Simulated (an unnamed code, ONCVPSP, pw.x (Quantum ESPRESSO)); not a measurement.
phosphorus: does the ONCV potential hold in the solid?

ONCVPSP 4.0.1.1 (patched build) input, shortened (lines: element, Z, core and valence counts, functional; n l f; lmax; l rc ep ncon nbas qcut; lloc lpopt rc5 dvloc0; l nproj debl; icmod fcfact rcfact), PBE, scalar-relativistic:

```
  P 15.00    3    2        4      upf
    1    0    2.00
    2    0    2.00
    2    1    6.00
    3    0    2.00
    3    1    1.50
    2
    0    1.60    0.00    4    7    4.90
    1    1.80    0.00    4    8    5.10
    2    1.90    0.30    3    7    5.30
    4    5    1.20    2.00
    0    2    2.70
    1    2    3.70
    2    1    0.70
    3    2.25    1.60
```

In the d channel the program set the typed energies aside and used 0.050 Ha.

Atomic tests: cutoffs needed: 11 Ha and 20 Ha (the cutoffs (Ha) at which the residual kinetic energy of the hardest occupied pseudo-wave falls to 1 and 0.1 mHa per electron); ghost test: no bound ghost flagged; GHOST(+) flagged for s at 168.0 eV; largest excitation error: +2.2 meV (all-electron minus pseudo) for 3s2 3p3, out of 4 test configurations.

Crystal test: sc P in pw.x 7.5, no spin, 13³ k-points, Fermi–Dirac smearing 0.01 Ry, cutoffs 50/200 Ry. The reference is all-electron LAPW (unnamed code) with the same functional, mesh and smearing; V0 and B0 come from Birch–Murnaghan fits to the pressures at five volumes. Errors are pseudo minus all-electron; Δ is the rms difference of the E(V) curves that follow from these fits, minima aligned, over ±6 % about the mean V0. Mesh and smearing are coarse, so the numbers serve the comparison and aren't converged zero-temperature values; the lattice is a test structure that the element need not adopt.

All-electron: a0 = 2.447 Å (V0 = 14.66 Å³/atom), B0 = 113.3 GPa.

Question: How far does the potential miss the all-electron equation of state?

Answer: mean pressure error (GPa): +0.06; a0 (Å): 2.448; a0 error (%): +0.02; B0 error (%): -0.2; Δ (meV/atom): 0.2.

| V (Å³/atom) | P all-electron (GPa) | P pseudo (GPa) |
| --- | --- | --- |
| 13.890 | 7.01 | 7.08 |
| 14.255 | 3.42 | 3.48 |
| 14.621 | 0.27 | 0.32 |
| 14.987 | -2.41 | -2.36 |
| 15.352 | -4.62 | -4.57 |

Question: At the middle volume, how do free energy and pressure move when the wave cutoff is lowered (ecutrho kept at four times it)?

Answer:

```json
{"cutoff (Ry)": "22", "shift of F (meV/atom)": "+36.7", "shift of P (GPa)": "-2.18"}
{"cutoff (Ry)": "30", "shift of F (meV/atom)": "+4.9", "shift of P (GPa)": "+0.01"}
{"cutoff (Ry)": "40", "shift of F (meV/atom)": "+2.1", "shift of P (GPa)": "-0.10"}
```

The run at the middle volume (84 k-points, 7 iterations) took about 5.1 s on one core of a shared host (Neoverse-V1, 32 threads, 247 GiB, load 19).
